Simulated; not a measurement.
A crystal relaxed with r2SCAN in a plane-wave code has space group P3m1 (No. 156) and a = 3.359 Å, c = 5.505 Å.

| atom | site | x | y | z |
| --- | --- | --- | --- | --- |
| Ga | 1b | 0.3333 | 0.6667 | 0.0024 |
| In | 1c | 0.6667 | 0.3333 | 0.5003 |
| Xx | 1b | 0.3333 | 0.6667 | 0.3517 |
| Xx | 1c | 0.6667 | 0.3333 | 0.8956 |

r2SCAN gives a direct gap of 0.67 eV at Γ. The HSE06 gap is direct at Γ: 1.41 eV. With PBE the gap is 0.35 eV and direct, at Γ. Meshes: r2SCAN 12×12×6, HSE06 6×6×4, PBE 12×12×6.

Question: Which element is Xx?
A. Bi
B. Sb
C. N
D. As

Answer: C. Xx is N: an ordered 4-atom cell of InGaN2 on the wurtzite lattice (P3m1). Around Ga lie 4 N at 1.92–2.03 Å; around In lie 4 N at 2.10–2.18 Å; around N lie 1 Ga at 1.92 Å and 3 In at 2.10 Å; around N lie 3 Ga at 2.03 Å and 1 In at 2.18 Å.

These are computed values for a spin-unpolarised cell that may be hypothetical; none is a measurement.

No spin-orbit coupling is included; it can move band edges with weight on the heavy atoms by tenths of an eV.

The meshes of the hybrids are coarse, so their gaps aren't converged to the digits shown.

Cost: 6 timed runs behind this (inputs of 4 atoms) took 11 s to 2.4 min of wall time each (median 59 s), on 2 threads of Intel Xeon Platinum 8375C (Ice Lake). Of these: PBE band structure, 11 s; HSE06 single point, 2.4 min. This isn't a like-for-like benchmark. The hosts were shared, so the times are rough. The program was a development build.
